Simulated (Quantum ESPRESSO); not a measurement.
# NbW (Fm-3m) in Quantum ESPRESSO: a series of runs, part 2 of 3

Quantum ESPRESSO 7.5. Earlier steps stand in the parts before.

## Step 3: Wannier functions, LDA

pw.in reads:

```
&CONTROL
  calculation = 'scf'
  prefix = 'pwscf'
  outdir = './tmp'
  pseudo_dir = './pseudo'
  tprnfor = .true.
  tstress = .true.
  disk_io = 'low'
/
&SYSTEM
  ibrav = 0
  nat = 2
  ntyp = 2
  ecutwfc = 56
  ecutrho = 448
  nbnd = 21
  occupations = 'smearing'
  smearing = 'fd'
  degauss = 0.00367493
/
&ELECTRONS
  conv_thr = 4d-10
  electron_maxstep = 120
  mixing_beta = 0.5
/
ATOMIC_SPECIES
Nb    92.9064 nb_lda_v1.uspp.F.UPF
W    183.8400 w_lda_v1.2.uspp.F.UPF
CELL_PARAMETERS bohr
   0.0000000000    5.0632187948    5.0632187948
   5.0632187948    0.0000000000    5.0632187948
   5.0632187948    5.0632187948    0.0000000000
ATOMIC_POSITIONS bohr
Nb     0.0000000000    0.0000000000    0.0000000000
W      5.0632187948    5.0632187948    5.0632187948
K_POINTS automatic
7 7 7 0 0 0
```

nscf.in is that of step 2.

pw2wan.in reads:

```
&INPUTPP
  prefix = 'pwscf'
  outdir = './tmp'
  seedname = 'w'
  write_mmn = .true.
  write_amn = .true.
/
```

bands.in is that of step 2.

Changes to w.win since step 2:

```diff
@@ -3,3 +3,3 @@
 guiding_centres = true
-dis_froz_max = 20.09
+dis_froz_max = 19.09
 dis_num_iter = 600
@@ -7,3 +7,3 @@
 dis_conv_tol = 1.0d-9
-num_iter = 1200
+num_iter = 0
 search_shells = 100
```

Potentials or basis: GBRV 1.5 LDA.

Run with:

```console
OMP_NUM_THREADS=1 pw.x -in pw.in > pw.out
OMP_NUM_THREADS=1 pw.x -in nscf.in > nscf.out
wannier90.x -pp w
OMP_NUM_THREADS=1 pw2wannier90.x -in pw2wan.in > pw2wan.out
wannier90.x w
OMP_NUM_THREADS=1 pw.x -in bands.in > bands.out
```

pw.out:

```text
This program is part of the open-source Quantum ESPRESSO suite
     for quantum simulation of materials; please cite
[... 9 lines left out ...]
     --------------------
     sticks:   dense  smooth     PW     G-vecs:    dense   smooth      PW
     Sum        1585     793    241                41559    14649    2445

     Using Slab Decomposition

     bravais-lattice index     =            0
     lattice parameter (alat)  =       7.1605  a.u.
     unit-cell volume          =     259.6032 (a.u.)^3
     number of atoms/cell      =            2
     number of atomic types    =            2
     number of electrons       =        27.00
     number of Kohn-Sham states=           21
     kinetic-energy cutoff     =      56.0000  Ry
     charge density cutoff     =     448.0000  Ry
     scf convergence threshold =      4.0E-10
     mixing beta               =       0.5000
     number of iterations used =            8  plain     mixing
     Exchange-correlation= SLA  PZ   NOGX NOGC
                           (   1   1   0   0   0   0   0)

     celldm(1)=   7.160473  celldm(2)=   0.000000  celldm(3)=   0.000000
     celldm(4)=   0.000000  celldm(5)=   0.000000  celldm(6)=   0.000000

     crystal axes: (cart. coord. in units of alat)
               a(1) = (   0.000000   0.707107   0.707107 )
               a(2) = (   0.707107   0.000000   0.707107 )
               a(3) = (   0.707107   0.707107   0.000000 )

     reciprocal axes: (cart. coord. in units 2 pi/alat)
               b(1) = ( -0.707107  0.707107  0.707107 )
               b(2) = (  0.707107 -0.707107  0.707107 )
               b(3) = (  0.707107  0.707107 -0.707107 )

     PseudoPot. # 1 for Nb read from file:
     nb_lda_v1.uspp.F.UPF
     Pseudo is Ultrasoft + core correction, Zval = 13.0
     Generated by new atomic code, or converted to UPF format
     Using radial grid of  887 points,  6 beta functions with:
                l(1) =   0
                l(2) =   0
                l(3) =   1
                l(4) =   1
                l(5) =   2
                l(6) =   2
     Q(r) pseudized with  6 coefficients,  rinner =    1.000   1.000   1.000
                                                       1.000   1.000

     PseudoPot. # 2 for W  read from file:
     w_lda_v1.2.uspp.F.UPF
     Pseudo is Ultrasoft + core correction, Zval = 14.0
     Generated by new atomic code, or converted to UPF format
     Using radial grid of  923 points,  8 beta functions with:
                l(1) =   0
                l(2) =   0
                l(3) =   0
                l(4) =   1
                l(5) =   1
                l(6) =   2
                l(7) =   2
                l(8) =   3
     Q(r) pseudized with  6 coefficients,  rinner =    1.350   1.350   1.350
                                                       1.350   1.350   1.350
                                                       1.350

     atomic species   valence    mass     pseudopotential
     Nb               13.00    92.90640     Nb( 1.00)
     W                14.00   183.84000     W ( 1.00)

     48 Sym. Ops., with inversion, found

   Cartesian axes

     site n.     atom                  positions (alat units)
         1        Nb     tau(   1) = (   0.0000000   0.0000000   0.0000000  )
         2        W      tau(   2) = (   0.7071068   0.7071068   0.7071068  )

     number of k points=    20  Fermi-Dirac smearing, width (Ry)=  0.0037
                       cart. coord. in units 2pi/alat
        k(    1) = (   0.0000000   0.0000000   0.0000000), wk =   0.0058309
        k(    2) = (   0.1010153   0.1010153  -0.1010153), wk =   0.0466472
        k(    3) = (   0.2020305   0.2020305  -0.2020305), wk =   0.0466472
        k(    4) = (   0.3030458   0.3030458  -0.3030458), wk =   0.0466472
        k(    5) = (   0.2020305  -0.0000000   0.0000000), wk =   0.0349854
        k(    6) = (   0.3030458   0.1010153  -0.1010153), wk =   0.1399417
[... 12 lines left out ...]
        k(   19) = (  -0.1010153  -0.5050763   0.7071068), wk =   0.1399417
        k(   20) = (  -0.0000000  -0.4040610   0.6060915), wk =   0.1399417

     Dense  grid:    41559 G-vectors     FFT dimensions: (  50,  50,  50)

     Smooth grid:    14649 G-vectors     FFT dimensions: (  36,  36,  36)

     Initial potential from superposition of free atoms

     starting charge      26.8976, renormalised to      27.0000

     negative rho (up, down):  5.888E-02 0.000E+00
     Starting wfcs are   26 randomized atomic wfcs

     Self-consistent Calculation

     iteration #  1     ecut=    56.00 Ry     beta= 0.50
     Davidson diagonalization with overlap
     ethr =  1.00E-02,  avg # of iterations =  2.5

     negative rho (up, down):  6.119E-02 0.000E+00

     total energy              =    -277.01357947 Ry
     estimated scf accuracy    <       0.33139768 Ry

     iteration #  2     ecut=    56.00 Ry     beta= 0.50
     Davidson diagonalization with overlap
     ethr =  1.23E-03,  avg # of iterations =  2.5
[... 78 lines left out ...]
     iteration # 11     ecut=    56.00 Ry     beta= 0.50
     Davidson diagonalization with overlap
     ethr =  7.31E-12,  avg # of iterations =  1.1

     negative rho (up, down):  6.273E-02 0.000E+00

     End of self-consistent calculation

          k = 0.0000 0.0000 0.0000 (  1837 PWs)   bands (ev):

   -56.6604 -37.4438 -20.8922 -20.8922 -20.8922 -13.5345 -13.5345 -13.5345
    10.0281  13.5496  13.5496  13.8945  13.8945  13.8945  21.9084  21.9084
    21.9084  24.5608  24.6174  24.6174  28.7041

          k = 0.1010 0.1010-0.1010 (  1862 PWs)   bands (ev):

   -56.6600 -37.4436 -20.8950 -20.8907 -20.8907 -13.5675 -13.5504 -13.5504
    10.4965  13.8609  13.8609  13.8877  14.2005  14.2005  21.3009  21.4731
    21.4731  23.1513  23.1513  25.3534  26.8478
[... 7 lines left out ...]
          k = 0.3030 0.3030-0.3030 (  1838 PWs)   bands (ev):

   -56.6583 -37.4424 -20.9068 -20.8847 -20.8847 -13.6982 -13.6145 -13.6145
    13.2864  14.1161  16.0402  16.0402  16.3031  16.3031  18.5015  18.5015
    18.8761  18.9574  18.9574  20.7256  29.8279

          k = 0.2020-0.0000 0.0000 (  1844 PWs)   bands (ev):

   -56.6599 -37.4433 -20.8992 -20.8992 -20.8840 -13.5993 -13.5384 -13.5384
    10.6095  13.5293  13.7056  14.2175  14.4929  14.4929  21.0286  21.0286
    21.5005  21.9736  24.5689  25.6144  27.9098

          k = 0.3030 0.1010-0.1010 (  1844 PWs)   bands (ev):

   -56.6591 -37.4422 -20.9062 -20.9021 -20.8872 -13.6435 -13.5634 -13.5563
    11.5190  13.4182  14.1493  15.1132  15.2233  15.3525  19.3327  20.0078
    20.0082  21.5796  22.9065  25.1956  27.3134
[... 19 lines left out ...]
          k =-0.0000-0.2020 0.2020 (  1851 PWs)   bands (ev):

   -56.6594 -37.4430 -20.9066 -20.8925 -20.8831 -13.6198 -13.5832 -13.5428
    11.1889  13.7797  14.1204  14.5118  14.6116  15.0355  20.0333  20.8962
    20.9574  21.2859  22.0741  26.3464  27.4501

          k = 0.4041-0.0000 0.0000 (  1832 PWs)   bands (ev):

   -56.6586 -37.4403 -20.9152 -20.9152 -20.9084 -13.6478 -13.5455 -13.5455
    11.8736  12.8414  14.0818  15.9067  16.1743  16.1743  17.6590  19.5274
    19.5274  22.1256  24.4619  25.7330  25.7330

          k = 0.5051 0.1010-0.1010 (  1823 PWs)   bands (ev):

   -56.6580 -37.4386 -20.9377 -20.9190 -20.9168 -13.6272 -13.5690 -13.5615
    12.8032  12.8450  14.5524  16.0509  16.3405  17.3711  17.4310  18.6686
    19.3393  21.7554  22.2657  23.3071  26.3449

          k =-0.1010-0.5051 0.5051 (  1825 PWs)   bands (ev):

   -56.6577 -37.4384 -20.9529 -20.9150 -20.9058 -13.6321 -13.5923 -13.5810
    13.3001  14.1208  14.9449  15.5247  15.5364  17.3301  18.5733  18.6646
    20.0006  20.3540  20.7476  21.1608  26.6407

          k = 0.0000-0.4041 0.4041 (  1832 PWs)   bands (ev):

   -56.6579 -37.4398 -20.9434 -20.9051 -20.8903 -13.6703 -13.6148 -13.5610
    13.2377  14.2934  14.7361  16.1168  16.1772  16.9290  17.5046  18.2570
    19.5747  19.7140  20.0950  23.4548  26.6352

          k = 0.6061-0.0000 0.0000 (  1820 PWs)   bands (ev):

   -56.6577 -37.4363 -20.9703 -20.9284 -20.9284 -13.5919 -13.5494 -13.5494
    12.3792  12.9953  14.4144  15.4434  17.0137  18.2101  18.2101  18.8355
    18.8355  22.2521  23.0414  23.0414  24.3778

          k =-0.0000-0.6061 0.6061 (  1816 PWs)   bands (ev):

   -56.6576 -37.4362 -20.9771 -20.9265 -20.9235 -13.5749 -13.5741 -13.5631
    12.5905  13.5317  14.7541  15.0486  16.1313  17.9837  19.0610  19.3313
    19.7614  21.1814  21.5108  21.8856  25.3138

          k = 0.4041 0.2020 0.0000 (  1838 PWs)   bands (ev):

   -56.6584 -37.4407 -20.9238 -20.9081 -20.8937 -13.6564 -13.5950 -13.5508
    12.4061  13.3401  14.5885  15.9839  16.0023  16.3754  17.6575  18.8648
    19.6246  21.2145  21.3454  25.0400  26.6049

          k =-0.2020-0.4041 0.6061 (  1839 PWs)   bands (ev):

   -56.6579 -37.4394 -20.9346 -20.9249 -20.8901 -13.6562 -13.6044 -13.5730
    13.4876  13.7770  14.9720  15.5403  16.5043  17.1264  17.6668  18.3916
    19.5481  20.0229  20.4740  22.3168  26.9449
[... 7 lines left out ...]
          k =-0.0000-0.4041 0.6061 (  1834 PWs)   bands (ev):

   -56.6576 -37.4376 -20.9595 -20.9411 -20.8920 -13.6399 -13.5759 -13.5673
    13.5353  14.1907  14.4191  14.8008  16.3727  17.9104  17.9572  19.0291
    20.1142  20.4365  20.8636  21.3072  26.0970

     the Fermi energy is    17.0871 ev

!    total energy              =    -277.14844620 Ry
     estimated scf accuracy    <          9.1E-11 Ry
     smearing contrib. (-TS)   =      -0.00087098 Ry
     internal energy E=F+TS    =    -277.14757522 Ry

     The total energy is F=E-TS. E is the sum of the following terms:
     one-electron contribution =     -51.33379292 Ry
     hartree contribution      =      37.87271546 Ry
     xc contribution           =     -59.25750595 Ry
     ewald contribution        =    -204.42899182 Ry

     convergence has been achieved in  11 iterations

     negative rho (up, down):  6.273E-02 0.000E+00

     Forces acting on atoms (cartesian axes, Ry/au):

     atom    1 type  1   force =    -0.00000000   -0.00000000   -0.00000000
     atom    2 type  2   force =     0.00000000    0.00000000    0.00000000

     Total force =     0.000000     Total SCF correction =     0.000000

     Computing stress (Cartesian axis) and pressure

     negative rho (up, down):  6.273E-02 0.000E+00
          total   stress  (Ry/bohr**3)                   (kbar)     P=      -95.20
  -0.00064719   0.00000000   0.00000000          -95.20        0.00        0.00
   0.00000000  -0.00064719   0.00000000            0.00      -95.20        0.00
   0.00000000   0.00000000  -0.00064719            0.00        0.00      -95.20

=------------------------------------------------------------------------------=
   JOB DONE.
=------------------------------------------------------------------------------=
```

Run time: 5.1 min. Hardware: 1 thread of Intel Xeon Platinum 8375C at 2.90GHz (Ice Lake), shared host; peak memory 0.33 GiB.

What came out:

- Free energy: -3770.7967 eV
- Pressure: -9.5 GPa
- Band gap on the k mesh: none (metal or under the smearing width)
- Total Wannier spread: 51.40 Å² over 18 functions
- RMS miss of the Wannier bands: 0.097 eV

Levels at the corners of the path, in eV from the Fermi level:
```csv
point,band 9,band 10,band 11,band 12,band 13,band 14,band 15,band 16,band 17,band 18
Γ,-7.06,-3.54,-3.54,-3.19,-3.19,-3.19,4.82,4.82,4.82,7.47
X,-4.77,-3.91,-2.62,-1.92,0.00,1.20,1.20,2.18,2.18,5.18
W,-3.14,-3.14,-3.05,-2.39,-0.21,0.27,1.34,2.01,3.32,3.32
K,-4.01,-2.94,-2.16,-1.79,-1.75,0.32,2.19,2.43,2.70,3.16
Γ,-7.06,-3.54,-3.54,-3.19,-3.19,-3.19,4.82,4.82,4.82,7.47
L,-3.47,-2.98,-0.70,-0.70,-0.39,-0.39,0.89,0.89,1.51,1.51
U,-4.01,-2.94,-2.16,-1.79,-1.75,0.32,2.19,2.43,2.70,3.16
W,-3.14,-3.14,-3.05,-2.39,-0.21,0.27,1.34,2.01,3.32,3.32
L,-3.47,-2.98,-0.70,-0.70,-0.39,-0.39,0.89,0.89,1.51,1.51
K,-4.01,-2.94,-2.16,-1.79,-1.75,0.32,2.19,2.43,2.70,3.16
U,-4.01,-2.94,-2.16,-1.79,-1.75,0.32,2.19,2.43,2.70,3.16
X,-4.77,-3.91,-2.62,-1.92,0.00,1.20,1.20,2.18,2.18,5.18
```

Wannier functions:
| function | nearest atom | distance (Å) | spread (Å²) | on-site energy from the reference level (eV) |
| --- | --- | --- | --- | --- |
| 1 | 1 Nb | 0.06 | 3.49 | 9.09 |
| 2 | 1 Nb | 0.05 | 7.44 | 13.77 |
| 3 | 1 Nb | 0.11 | 7.54 | 13.60 |
| 4 | 1 Nb | 0.06 | 6.91 | 13.80 |
| 5 | 1 Nb | 0.00 | 0.98 | 2.61 |
| 6 | 1 Nb | 0.01 | 1.08 | 2.06 |
| 7 | 1 Nb | 0.01 | 1.05 | 2.00 |
| 8 | 1 Nb | 0.01 | 0.97 | 2.64 |
| 9 | 1 Nb | 0.01 | 1.07 | 2.03 |
| 10 | 2 W | 0.03 | 2.90 | 4.15 |
| 11 | 2 W | 0.01 | 4.08 | 10.13 |
| 12 | 2 W | 0.04 | 4.10 | 10.07 |
| 13 | 2 W | 0.03 | 3.96 | 10.18 |
| 14 | 2 W | 0.01 | 1.11 | 0.95 |
| 15 | 2 W | 0.00 | 1.13 | 0.73 |
| 16 | 2 W | 0.00 | 1.26 | 0.56 |
| 17 | 2 W | 0.01 | 1.11 | 0.96 |
| 18 | 2 W | 0.01 | 1.22 | 0.62 |

Parts of the spread (Å²): invariant 20.19, diagonal 4.277, off-diagonal 26.93, total 51.40. Against the direct bands the interpolation misses by 97 meV (root mean square) and 652 meV at most, for states up to 1 eV over the reference level.

Caveat: the k mesh is coarse; spin-orbit coupling is left out, which moves the levels of the heavy elements.

(Part 2 of 3 ends here.)
